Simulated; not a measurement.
Run on Ga$_{2}$Pt: DFT, PBEsol, all-electron LAPW, scalar-relativistic.

The cell comes from a relaxation on PAW files under the same functional, begun from a database entry that needn't be the ground state.

Command: `dft run input.yaml --threads 1 --pin off --max-ram 3072MiB --backend cpu --events-out ev --progress --plain --runs-dir out` It took 90 s on 1 thread of Arm Neoverse V1, with other jobs on the host, peak memory 0.64 GiB.

```yaml
crystal:
  lattice:
    - [0.0, 2.9610565162, 2.9610565162]
    - [2.9610565162, 0.0, 2.9610565162]
    - [2.9610565162, 2.9610565162, 0.0]
  atoms:
    - { symbol: Ga, position: [0.25, 0.25, 0.25] }
    - { symbol: Ga, position: [0.75, 0.75, 0.75] }
    - { symbol: Pt, position: [0.0, 0.0, 0.0] }
kpoints:
  mp_grid: { grid: [11, 11, 11] }
  band_path:
    path:
      - [0.0, 0.0, 0.0]
      - [0.5, 0.0, 0.5]
      - [0.625, 0.25, 0.625]
      - [0.375, 0.375, 0.75]
      - [0.0, 0.0, 0.0]
      - [0.5, 0.5, 0.5]
      - [0.5, 0.25, 0.75]
      - [0.5, 0.0, 0.5]
    npoints: 14
scf:
  occupations: { method: fermi_dirac, width: 0.05 }
hamiltonian:
  xc: pbesol
  pseudopotentials: { kind: all_electron, lapw: { basis_error: 0.0005 } }
output:
  forces: true
  stress: true
  eigenvalues: true
  populations: true
```

Output:

```
Ga: projections on atomic orbitals take those of the free atom 1s2 2s2 2p6 3s2 3p6 3d10 4s2 4p1, of charge +0.00 (hamiltonian.pseudopotentials.projection_atoms)
Pt: projections on atomic orbitals take those of the free atom 1s2 2s2 2p6 3s2 3p6 3d10 4s2 4p6 4d10 4f14 5s2 5p6 5d9 6s1, of charge +0.00 (hamiltonian.pseudopotentials.projection_atoms)
LAPW: plane waves up to 9.305 Å⁻¹, error target 5.0e-4 eV per atom; small_component_spin mean_spin; Ga in spheres of 1.251 Å, 21 of its electrons in bands, Dirac shells []; Pt in spheres of 1.314 Å, 42 of its electrons in bands, Dirac shells [] (how accurate: hamiltonian.pseudopotentials.lapw.basis_error, Limitations)
Engine: dft
Pseudopotentials: kind: all_electron
Pseudopotential: Ga, LAPW, valence charge 21, lapw/all_electron/scalar/gaussian/Ga, Koelling and Harmon's equation, gaussian nucleus
Pseudopotential: Pt, LAPW, valence charge 42, lapw/all_electron/scalar/gaussian/Pt, Koelling and Harmon's equation, gaussian nucleus
Functional definition: PBEsol
  exchange = pbesol_x
  correlation = pbesol_c
Crystal: 3 atoms, lattice volume = 51.924 Å³
Basis set: ecut = 329.90910176199804 eV, 725 PW (Γ), exchange–correlation at level 2
Bands: 51, of which v1, the nominal top of the filled ones, is band 42 counted from 1 (41 counted from 0)
Symmetry: 48 space group operations
Space group: Fm-3m (ITA 225), of the structure as read, at distance tolerance 3.7e-5 Å
k-points: 56 of 1331
Non-local potential: Ga, projectors of the file, none
Non-local potential: Pt, projectors of the file, none
Initial density: superposition of atomic densities (chi_scale 0.1, normalization cell, long waves kept (reshape's long-wave potential 0.00 eV rms))
Initial wavefunctions: plane waves of lowest kinetic energy (no species holds an atomic orbital)
Functional: x = pbesol(κ = 0.804, μ = 0.12345679012345678), c = pbesol(β = 0.046)
iter 1 solved again at ethr=3.02e-4 eV; its pass at ethr=1.00e-1 eV (dr2=2.54e-1 eV) is discarded
SCF iter   1: F=—  HF=-606540.428461 eV  |F-HF|=—  |Δ(HF+E_count)|=         —  Δρ=2.83e-2  dr2=2.54e-1  ethr=3.02e-4  ⟨swp⟩=2.6  Hψ=17912  notcnv=0
preconditioner: auto → LDOS  [metal: Δε(μ)=0.036 eV  Ē_g=17.126 eV  σ=0.050 eV  W_gap=0.18  n_scr=14 (ndim 8)  ℏωp=30.9 eV  f_vac=0.100  D(μ)=1.53/eV (n_scr^D=14)  β→1.0]
iter 2 solved again at ethr=1.33e-5 eV; its pass at ethr=3.02e-4 eV (dr2=1.11e-2 eV) is discarded
SCF iter   2: F=—  HF=-606540.231714 eV  |F-HF|=—  |Δ(HF+E_count)|=   1.97e-1  Δρ=5.17e-3  dr2=1.11e-2  ethr=1.33e-5  ⟨swp⟩=2.0  Hψ=14466  notcnv=0
SCF iter   3: F=—  HF=-606540.032628 eV  |F-HF|=—  |Δ(HF+E_count)|=   1.99e-1  Δρ=3.82e-3  dr2=4.13e-3  ethr=1.33e-5  ⟨swp⟩=3.0  Hψ=9635  notcnv=0
SCF iter   4: F=—  HF=-606539.977088 eV  |F-HF|=—  |Δ(HF+E_count)|=   5.55e-2  Δρ=2.27e-3  dr2=1.59e-3  ethr=4.92e-6  ⟨swp⟩=3.0  Hψ=8499  notcnv=0
SCF iter   5: F=—  HF=-606539.976629 eV  |F-HF|=—  |Δ(HF+E_count)|=         —  Δρ=5.39e-4  dr2=8.69e-5  ethr=1.89e-6  ⟨swp⟩=2.0  Hψ=8123  notcnv=0
the basis was enlarged: its passes take 321.1 KiB over the memory plan, 1 of 1 planned eigensolver slots
SCF iter   6: F=—  HF=-606539.976460 eV  |F-HF|=—  |Δ(HF+E_count)|=   1.68e-4  Δρ=1.59e-4  dr2=8.03e-6  ethr=1.03e-7  ⟨swp⟩=2.0  Hψ=8122  notcnv=0
SCF iter   7: F=—  HF=-606539.976467 eV  |F-HF|=—  |Δ(HF+E_count)|=   6.90e-6  Δρ=2.51e-5  dr2=2.36e-7  ethr=9.56e-9  ⟨swp⟩=3.0  Hψ=8215  notcnv=0
SCF iter   8: F=-606539.976467 eV  HF=-606539.976467 eV  |F-HF|=3.03e-9  |Δ(HF+E_count)|=   1.58e-7  Δρ=3.93e-6  dr2=8.12e-9  ethr=2.81e-10  ⟨swp⟩=3.0  Hψ=8282  notcnv=0
SCF 1 converged in 8 iterations: F = -606539.976467 eV  dr2 = 8.12e-9
NSCF: frozen V_eff on 99 k-points
SCF converged after 8 iterations
Free energy (F): -606539.976467 eV
Harris-Foulkes:  -606539.976467 eV  (|F-HF|=3.03e-9)
Internal energy: -606539.966658 eV  (E = F + TS)
E sigma→0 (E₀):  -606539.971562 eV
Entropy (-TS):   -0.009810 eV (-3.270 meV/atom)
Fermi energy:    16.630679 eV
--- Per-component energies (eV) ---
  E_band       = -5159.538573
  E_kinetic    = 676468.874772
  E_xc         = -13593.394632
  E_electrostatic = -1269415.446797  (all electrons and nuclei)
  E_smearing   = -0.009810  (= −TS)
  E_closure    = 0.000000  (closes the sum)
  E_atoms      = -606524.594002  (free atoms, spherical and without spin; not in F)
  Σ components = -606539.976467   (vs F -606539.976467, Δ=0.00e0)
  Basis errors (estimates in eV, not in F): energy 1.8e-4 per atom: plane waves 1.6e-4 (8.9e-5 summed), levels above the bands 1.3e-98, relativity 6.3e-9, radial functions 1.8e-5, core shells 5.6e-7; eigenvalues (radial functions only) 6.9e-7; not estimated: angular momenta, meshes, grids; target (lapw.basis_error) 5.0e-4; muffin-tin radii Ga 1.251 Å, Pt 1.314 Å
--- Forces (eV/Å), atoms counted from 1 ---
  atom   1  Ga     0.00000000    -0.00000000     0.00000000
  atom   2  Ga    -0.00000000     0.00000000     0.00000000
  atom   3  Pt    -0.00000000    -0.00000000     0.00000000
  max |Σ_I F_I| component: 8.10e-18 eV/Å
--- Stress (GPa, compression-positive) ---
        0.040181      -0.000000      -0.000000
       -0.000000       0.040181       0.000000
       -0.000000       0.000000       0.040181
  P = ⅓ Tr σ = 0.0402 GPa (0.402 kbar)
--- Band table (eV; the first three rows and the last of 56) ---
  k-point 0: bands = ["-286.6701", "-286.6701", "-286.6701", "-286.6348", "-286.6348", "-126.6367", "-126.6364", "-82.0877", "-77.5409", "-77.5409", "-77.5409", "-77.5391", "-77.5391", "-77.5391", "-50.6369", "-50.6109", "-50.6109", "-50.6109", "-50.5906", "-50.5906", "-50.5906", "-36.2956", "-36.2956", "-36.2956", "1.6810", "1.6810", "1.7856", "1.7856", "1.7856", "1.9561", "1.9561", "1.9561", "2.0936", "2.0936", "5.5553", "11.6533", "11.6533", "11.6533", "13.3752", "13.3752", "16.7772", "21.8571", "21.8571", "21.8571", "21.8732", "21.8732", "21.8732", "22.8622", "22.8622", "22.8622", "24.6894"]
  k-point 1: bands = ["-286.6701", "-286.6701", "-286.6701", "-286.6348", "-286.6348", "-126.6367", "-126.6364", "-82.0877", "-77.5409", "-77.5409", "-77.5409", "-77.5391", "-77.5391", "-77.5391", "-50.6369", "-50.6109", "-50.6109", "-50.6109", "-50.5906", "-50.5906", "-50.5906", "-36.2958", "-36.2956", "-36.2956", "1.6894", "1.6894", "1.7831", "1.7890", "1.7890", "1.9529", "1.9529", "1.9562", "2.0848", "2.0848", "5.6721", "11.4916", "11.7023", "11.7023", "13.3511", "13.3511", "16.9499", "19.9160", "20.9446", "20.9446", "22.4577", "22.4698", "22.4698", "23.1445", "23.1445", "23.2427", "25.7173"]
  k-point 2: bands = ["-286.6701", "-286.6701", "-286.6701", "-286.6348", "-286.6348", "-126.6367", "-126.6364", "-82.0877", "-77.5408", "-77.5408", "-77.5408", "-77.5393", "-77.5393", "-77.5392", "-50.6369", "-50.6109", "-50.6109", "-50.6109", "-50.5906", "-50.5906", "-50.5906", "-36.2963", "-36.2957", "-36.2957", "1.7141", "1.7141", "1.7801", "1.7989", "1.7989", "1.9435", "1.9435", "1.9525", "2.0595", "2.0595", "6.0164", "11.0976", "11.8306", "11.8306", "13.3030", "13.3030", "16.8594", "18.5747", "20.0158", "20.0158", "21.8885", "22.3965", "22.3965", "23.7878", "24.1302", "24.1302", "27.9852"]
  k-point 55: bands = ["-286.6701", "-286.6701", "-286.6701", "-286.6348", "-286.6348", "-126.6366", "-126.6365", "-82.0877", "-77.5412", "-77.5410", "-77.5402", "-77.5399", "-77.5390", "-77.5389", "-50.6369", "-50.6109", "-50.6109", "-50.6109", "-50.5906", "-50.5906", "-50.5906", "-36.2975", "-36.2973", "-36.2964", "1.7746", "1.7775", "1.7821", "1.8233", "1.8795", "1.8805", "1.8969", "1.9440", "1.9721", "1.9936", "9.6894", "9.8147", "11.3412", "11.8211", "13.1014", "13.4954", "13.8229", "14.0917", "15.8247", "20.9692", "22.0486", "23.6338", "24.5147", "25.8724", "28.1232", "30.0645", "30.4171"]
--- Löwdin populations: 3 sites ---
  site symbol       q [e]
     0     Ga     31.1414
     1     Ga     31.1414
     2     Pt     77.6088
  spilling = 0.000774 (of n_electrons = 140.000000)
```

populations.tsv:

```
# site	symbol	l	j	q
# orbitals = lowdin
# n_electrons = 140.000000
# spilling = 0.000774
# projection_atom_Ga: 1s2 2s2 2p6 3s2 3p6 3d10 4s2 4p1
# projection_atom_Pt: 1s2 2s2 2p6 3s2 3p6 3d10 4s2 4p6 4d10 4f14 5s2 5p6 5d9 6s1
0	Ga	0_1S	-	1.999991
0	Ga	0_2S	-	1.999530
0	Ga	0_3S	-	1.989308
0	Ga	0_4S	-	1.129665
0	Ga	1_2P	-	5.999989
0	Ga	1_3P	-	5.996730
0	Ga	1_4P	-	2.034853
0	Ga	2_3D	-	9.991308
1	Ga	0_1S	-	1.999991
1	Ga	0_2S	-	1.999530
1	Ga	0_3S	-	1.989308
1	Ga	0_4S	-	1.129665
1	Ga	1_2P	-	5.999989
1	Ga	1_3P	-	5.996730
1	Ga	1_4P	-	2.034853
1	Ga	2_3D	-	9.991308
2	Pt	0_1S	-	1.999999
2	Pt	0_2S	-	1.999958
2	Pt	0_3S	-	1.999483
2	Pt	0_4S	-	1.994984
2	Pt	0_5S	-	1.937487
2	Pt	0_6S	-	0.715207
2	Pt	1_2P	-	6.000000
2	Pt	1_3P	-	5.999996
2	Pt	1_4P	-	5.999824
2	Pt	1_5P	-	5.984354
2	Pt	2_3D	-	10.000000
2	Pt	2_4D	-	9.999963
2	Pt	2_5D	-	8.977629
2	Pt	3_4F	-	13.999952
```

Spin–orbit coupling is left out, which matters for the heavy atoms.
